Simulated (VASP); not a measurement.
# Settings for S₂: zero-field splitting by spin-spin coupling

S₂, molecule in box, 2 atoms in the cell. PBE, spin-spin zero-field splitting; PAW potentials S (PBE set). VASP 6.6.1.

Wanted: D within 1 %.

Spin moment (muB): 2.

The series start from PRECFOCK: Accurate; Cutoff (eV): 430; Vacuum (Å): 8. Each series keeps the choices made before it, and each single choice may use up half of a tolerance. Times cover all steps of a run.

## PRECFOCK

| PRECFOCK | D (MHz) | Time (s) |
|---|---|---|
| Accurate | 1.083e4 | 23 |
| Normal | 1.083e4 | 21 |
| Fast | 1.075e4 | 20 |

Chosen: Accurate; no other choice that stays within half of the tolerance saves 30 % of the time.

## Cutoff (eV)

| Cutoff (eV) | D (MHz) | Time (s) |
|---|---|---|
| 300 | 1.084e4 | 17 |
| 360 | 1.084e4 | 19 |
| 430 | 1.083e4 | 23 |
| 520 | 1.082e4 | 32 |
| 700 (reference) | 1.082e4 | 52 |

Chosen: 300, the loosest value from which every tighter one stays within half of the tolerance.

## Vacuum (Å)

| Vacuum (Å) | D (MHz) | Time (s) |
|---|---|---|
| 6 | 1.114e4 | 9.1 |
| 8 | 1.084e4 | 17 |
| 10 | 1.077e4 | 34 |
| 12 | 1.074e4 | 69 |
| 15 (reference) | 1.073e4 | 175 |

Chosen: 10.

## All choices together

| Input | D (MHz) | Time (s) |
|---|---|---|
| default cutoff and precision without LASPH, at the starting vacuum (naive) | 1.081e4 | 7.7 |
| chosen settings | 1.077e4 | 34 |
| reference settings throughout | 1.07e4 | 494 |

The tolerance is met.

## The input

INCAR.step1:
```
PREC = Accurate
ENCUT = 300
EDIFF = 1E-6
NELM = 200
ALGO = Normal
ISMEAR = 0
SIGMA = 0.01
LREAL = False
LASPH = True
LMAXMIX = 4
LORBIT = 11
LWAVE = True
LCHARG = False
GGA = PE
ISYM = 0
ISPIN = 2
NUPDOWN = 2
MAGMOM = 1 1
NBANDS = 12
IBRION = 2
NSW = 40
EDIFFG = -0.01
```

INCAR.step2:
```
PREC = Accurate
ENCUT = 300
EDIFF = 1E-7
NELM = 200
ALGO = Normal
ISMEAR = 0
SIGMA = 0.01
LREAL = False
LASPH = True
LMAXMIX = 4
LORBIT = 11
LWAVE = False
LCHARG = False
GGA = PE
ISYM = 3
ISPIN = 2
NUPDOWN = 2
MAGMOM = 1 1
NBANDS = 12
LDMATRIX = True
ISTART = 1
PRECFOCK = Accurate
```

KPOINTS:
```
k-points
0
Gamma
  1 1 1
```

POSCAR.step1:
```
S
1.0
   10.0000000000      0.0000000000      0.0000000000
    0.0000000000     10.3000000000      0.0000000000
    0.0000000000      0.0000000000     12.5000000000
S
2
Direct
    0.5000000000      0.5000000000      0.4240000000
    0.5000000000      0.5000000000      0.5760000000
```

Commands (each step's output is kept before the next begins):
```
cat potpaw_PBE.64/S/POTCAR > POTCAR
cp INCAR.step1 INCAR
cp POSCAR.step1 POSCAR
mpirun -np 4 vasp_std > vasp.out
cp CONTCAR POSCAR
cp INCAR.step2 INCAR
mpirun -np 4 vasp_std > vasp.out
```

Limits: The spin-orbit part of D isn't included, and with heavy atoms it is far larger than this; images across the vacuum add a share that falls as the box grows.

The chosen input took VASP 6.6.1 34 s on 4 cores (Intel Xeon Platinum 8488C (Sapphire Rapids)), a shared host.
